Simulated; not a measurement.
input.yaml

```yaml
crystal:
  lattice:
    - [-2.9314746609, 2.9311790305, 1.2458115245]
    - [2.9311790305, -2.9314746609, 1.2458115245]
    - [1.6741695452, 1.6741695452, -1.2463529721]
  atoms:
    - { symbol: Mn, position: [0.9999867993, 1.32007e-05, 1.0], spin: 0.519 }
    - { symbol: Mn, position: [0.7500132007, 0.2499867993, 0.5], spin: 0.519 }
hamiltonian:
  xc: pbe
  pseudopotentials:
    kind: paw
    paw:
      Mn: "pseudopotentials/Mn.paw"
basis:
  ecutwfc: 420
  fft_grid_basis: typed
kpoints:
  mp_grid: { grid: [17, 17, 15], shift: [0, 0, 0] }
magnetization:
  spin_polarized: true
scf:
  occupations: { method: fermi_dirac, width: 0.05 }
  lower_state_search: "off"
output:
  stress: true
```

Terminal output

```
Engine: dft, x86_64-unknown-linux-gnu
Pseudopotentials: kind: paw
Pseudopotential: Mn, paw, valence charge 15, recommended cutoff 420 eV (normal) 
Functional definition: PBE
  parameter kappa = 0.804
  parameter beta = 0.06672455060314922
  exchange = pbe_x(kappa = kappa, mu = beta*pi^2/3)
  correlation = pbe_c(beta = beta)
Crystal: 2 atoms, lattice volume = 24.453 Å³
Basis set: ecut = 420 eV, 479 PW (Γ)
Bands: 20, of which v1, the nominal top of the filled ones, is band 15 counted from 1 (14 counted from 0)
Symmetry: 4 space group operations
Space group: C2/c (ITA 15), of the structure as read, at distance tolerance 2.9e-5 Å
Magnetic group: BNS 15.85 (UNI 92), of the structure as read, at distance tolerance 2.9e-5 Å
k-points: 1152 of 4335
Non-local potential: Mn, projectors of the file, l = 0: 3, l = 1: 2, l = 2: 3, l = 3: 1
PAW form: soft (Blöchl's): semilocal exchange-correlation on the pseudo side does not see the compensation charge
PAW one-centre angular grid: Mn, 590 points (default); XC on 64 Gauss nodes
Initial density: superposition of atomic densities (chi_scale 0.1, normalization cell)
Starting moments: Σ|m| = 1.038 μB on 2 of 2 sites
Initial wavefunctions: pseudopotential atomic-orbital guess
Functional: x = pbe(κ = 0.804, μ = 0.2195149727645171), c = pbe(β = 0.06672455060314922)
SCF iter   1: F=—  HF=-7797.630968 eV  |F-HF|=—  |Δ(HF+E_count)|=         —  Δρ=5.67e-2 (↑5.67e-2 ↓5.30e-2)  dr2=2.04e0  dr2_m=7.35e-3  M=0.925 μB ∫|m|=0.926 μB  β_m=0.30  ethr=3.10e-3  ⟨swp⟩=3.2  Hψ=165334  notcnv=0
SCF iter   2: F=—  HF=-7797.202142 eV  |F-HF|=—  |Δ(HF+E_count)|=   4.29e-1  Δρ=2.47e-2 (↑1.87e-2 ↓2.47e-2)  dr2=3.23e-1  dr2_m=4.08e-3  M=0.979 μB ∫|m|=0.983 μB  β_m=1.00  ethr=3.10e-3  ⟨swp⟩=3.2  Hψ=94434  notcnv=0  defer=1
SCF iter   3: F=—  HF=-7797.128752 eV  |F-HF|=—  |Δ(HF+E_count)|=   7.34e-2  Δρ=9.29e-3 (↑9.10e-3 ↓9.29e-3)  dr2=1.72e-2  dr2_m=6.97e-3  M=1.049 μB ∫|m|=1.066 μB  β_m=1.00  ethr=1.08e-3  ⟨swp⟩=2.0  Hψ=71770  notcnv=0  defer=1
SCF iter   4: F=—  HF=-7797.129503 eV  |F-HF|=—  |Δ(HF+E_count)|=   7.51e-4  Δρ=4.36e-3 (↑4.36e-3 ↓3.43e-3)  dr2=3.20e-4  dr2_m=3.22e-3  M=1.111 μB ∫|m|=1.133 μB  β_m=1.00  ethr=5.72e-5  ⟨swp⟩=3.2  Hψ=106477  notcnv=0  defer=1
SCF iter   5: F=—  HF=-7797.134251 eV  |F-HF|=—  |Δ(HF+E_count)|=   4.75e-3  Δρ=4.54e-3 (↑4.54e-3 ↓2.61e-3)  dr2=7.31e-4  dr2_m=2.78e-3  M=1.170 μB ∫|m|=1.194 μB  β_m=1.00  ethr=1.07e-6  ⟨swp⟩=2.0  Hψ=81918  notcnv=0  defer=1
SCF iter   6: F=—  HF=-7797.138228 eV  |F-HF|=—  |Δ(HF+E_count)|=   3.98e-3  Δρ=3.68e-3 (↑3.68e-3 ↓2.81e-3)  dr2=1.61e-4  dr2_m=2.33e-3  M=1.224 μB ∫|m|=1.250 μB  β_m=1.00  ethr=1.07e-6  ⟨swp⟩=2.5  Hψ=75338  notcnv=0  defer=1
SCF iter   7: F=—  HF=-7797.141671 eV  |F-HF|=—  |Δ(HF+E_count)|=   3.44e-3  Δρ=3.21e-3 (↑3.21e-3 ↓2.97e-3)  dr2=1.36e-5  dr2_m=2.13e-3  M=1.276 μB ∫|m|=1.304 μB  β_m=1.00  ethr=5.35e-7  ⟨swp⟩=2.6  Hψ=81299  notcnv=0  defer=1
SCF iter   8: F=—  HF=-7797.144778 eV  |F-HF|=—  |Δ(HF+E_count)|=   3.11e-3  Δρ=3.09e-3 (↑2.81e-3 ↓3.09e-3)  dr2=2.06e-5  dr2_m=1.95e-3  M=1.326 μB ∫|m|=1.355 μB  β_m=1.00  ethr=4.54e-8  ⟨swp⟩=2.6  Hψ=87287  notcnv=0  defer=1
SCF iter   9: F=—  HF=-7797.147712 eV  |F-HF|=—  |Δ(HF+E_count)|=   2.93e-3  Δρ=2.95e-3 (↑2.76e-3 ↓2.95e-3)  dr2=2.58e-5  dr2_m=1.82e-3  M=1.373 μB ∫|m|=1.404 μB  β_m=1.00  ethr=4.54e-8  ⟨swp⟩=2.7  Hψ=86714  notcnv=0  defer=1
SCF iter  10: F=—  HF=-7797.150469 eV  |F-HF|=—  |Δ(HF+E_count)|=   2.76e-3  Δρ=3.10e-3 (↑3.10e-3 ↓2.64e-3)  dr2=1.34e-4  dr2_m=1.73e-3  M=1.419 μB ∫|m|=1.451 μB  β_m=1.00  ethr=4.54e-8  ⟨swp⟩=2.6  Hψ=86704  notcnv=0  defer=1
SCF iter  11: F=—  HF=-7797.152969 eV  |F-HF|=—  |Δ(HF+E_count)|=   2.50e-3  Δρ=3.21e-3 (↑3.21e-3 ↓2.33e-3)  dr2=2.92e-4  dr2_m=1.52e-3  M=1.461 μB ∫|m|=1.496 μB  β_m=1.00  ethr=4.54e-8  ⟨swp⟩=2.7  Hψ=87337  notcnv=0  defer=1
SCF iter  12: F=—  HF=-7797.155220 eV  |F-HF|=—  |Δ(HF+E_count)|=   2.25e-3  Δρ=3.11e-3 (↑3.11e-3 ↓2.13e-3)  dr2=3.72e-4  dr2_m=1.29e-3  M=1.500 μB ∫|m|=1.536 μB  β_m=1.00  ethr=4.54e-8  ⟨swp⟩=2.6  Hψ=86840  notcnv=0  defer=1
SCF iter  13: F=—  HF=-7797.157238 eV  |F-HF|=—  |Δ(HF+E_count)|=   2.02e-3  Δρ=2.93e-3 (↑2.93e-3 ↓1.96e-3)  dr2=3.81e-4  dr2_m=1.07e-3  M=1.535 μB ∫|m|=1.573 μB  β_m=0.30  ethr=4.54e-8  ⟨swp⟩=2.5  Hψ=84668  notcnv=0  defer=1
Mixer restart at iter 13: flushing history
spin-set hold released at iteration 13 (site moments contracting): the magnetisation degrees of freedom join the quasi-Newton model from the next iteration; the mixer history was flushed
SCF iter  14: F=—  HF=-7797.159875 eV  |F-HF|=—  |Δ(HF+E_count)|=   2.64e-3  Δρ=3.21e-3 (↑3.21e-3 ↓3.00e-3)  dr2=9.60e-5  dr2_m=2.05e-3  M=1.558 μB ∫|m|=1.598 μB  β_m=0.56  ethr=4.54e-8  ⟨swp⟩=2.5  Hψ=87024  notcnv=0  defer=1
SCF iter  15: F=—  HF=-7797.164775 eV  |F-HF|=—  |Δ(HF+E_count)|=   4.90e-3  Δρ=5.59e-3 (↑5.59e-3 ↓3.27e-3)  dr2=9.97e-4  dr2_m=4.31e-3  M=1.642 μB ∫|m|=1.686 μB  β_m=0.82  ethr=4.54e-8  ⟨swp⟩=2.9  Hψ=99607  notcnv=0  defer=1
Error: SIGTERM received: cancelled by the caller after 15 completed SCF iterations
```

The calculation hadn't finished when its time ran out.

The PBE equation of state behind this (2 atoms in its input) was stopped at its time limit after 2.3 min of wall time on one thread of Intel Xeon Platinum 8259CL (Skylake/Cascade Lake). Command: `dft run input.yaml --threads 1 --pin off --max-ram 3584MiB --backend cpu --events-out ev --progress --plain --runs-dir out`. The host was shared, and the program was a development build.
